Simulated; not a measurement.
All numbers below come from an electronic-structure code, DFT PBE, scalar-relativistic, plane waves, PAW. All cells share a 420 eV cutoff and Γ-centred k meshes spaced at most about 0.3 Å⁻¹ (about 0.25 or finer for metals, 2π included). No spin polarisation.

These are static total energies at zero pressure.

Question: Which of these relaxed structures of RuBr4 is the lowest in energy?
A.

```
CELL_PARAMETERS angstrom
4.32071 -4.63689 0.00000
4.32071 4.63689 0.00000
0.00000 0.00000 3.69159
ATOMIC_POSITIONS crystal
Ru 0.00000 0.00000 0.00000
Br 0.28170 0.28170 0.00000
Br 0.71830 0.71830 0.00000
Br 0.18484 0.81516 0.50000
Br 0.81516 0.18484 0.50000
```

B.

```
CELL_PARAMETERS angstrom
-4.03979 4.03979 4.03979
4.03979 -4.03979 4.03979
4.03979 4.03979 -4.03979
ATOMIC_POSITIONS crystal
Ru 0.00000 0.00000 0.00000
Br 0.33260 0.33260 0.33260
Br 0.66740 0.00000 0.00000
Br 0.00000 0.00000 0.66740
Br 0.00000 0.66740 0.00000
```

Answer: A. The other, B, lies 112 meV/atom higher. Forms: A Cmmm; B I-43m. Counting Br atoms around Ru (those within 1.25 times the shortest such distance or 1.15 times the sum of covalent radii): A has Ru 6; B has Ru 4. Both come from invented guesses. The lowest form computed is the arrangement of A with opposed moments near 1.1 μB (Cmmm), 49 meV/atom below it.

Weakly bound directions are ill-defined at this level, which has no dispersion term (Cmmm, I-43m), and this can change margins and order among such cells. Cells relaxed within their symmetry can be saddle points. Some types were kept out of the candidates beforehand, so the set may lack a known form.
